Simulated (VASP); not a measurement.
CaHI:

```
Ca H I
1.0
     4.15263    0.00000    0.00000
     0.00000    4.15263    0.00000
     0.00000    0.00000    8.51515
Ca H I
2 2 2
Direct
  0.00000 0.50000 0.14000
  0.50000 0.00000 0.86000
  0.00000 0.00000 0.00000
  0.50000 0.50000 0.00000
  0.00000 0.50000 0.67000
  0.50000 0.00000 0.33000
```

The cell was built by a generator and needn't be a form met in nature.

Base run:

| Item | Value |
| --- | --- |
| Program | VASP 6.6.1 |
| Functional | r2SCAN |
| Dispersion | D4 |
| Potentials or basis | VASP PAW PBE potentials, release 64 (Ca_sv, H, I) |
| Cutoff | 520 eV |
| k mesh | 4 × 4 × 2 |
| Occupations | gaussian, width 0.0569 eV |
| Spin | no spin polarisation |

Its results: band gap on the k mesh 3.36 eV, indirect (least direct gap 3.84 eV); pressure -2.1 GPa; largest force 0.415 eV/Å.

Question: The run is repeated on the same cell with these changes: dispersion from D4 to none. What comes out?

Answer: Band gap on the k mesh 3.36 eV, indirect (least direct gap 3.84 eV); pressure -1.7 GPa; largest force 0.413 eV/Å.

Dispersion adds attraction, which lowers the pressure at fixed volume and, as a term added to the energy, leaves the levels alone.

Caveats: the PAW data sets were made with another functional, which shifts forces and pressure a little; spin-orbit coupling is left out, which moves the levels of the heavy elements.

A k mesh can miss the band edges.

Wall-clock times with 6 atoms in the input: r2SCAN+D4 single point, 2 min; r2SCAN single point, 2 min. They ran on one MPI rank of Intel Xeon Platinum 8559C (Emerald Rapids). Launch command: `mpirun -np 1 vasp_std > vasp.out`. Each time covers all that its run computed. The hosts were shared, so the times are rough.
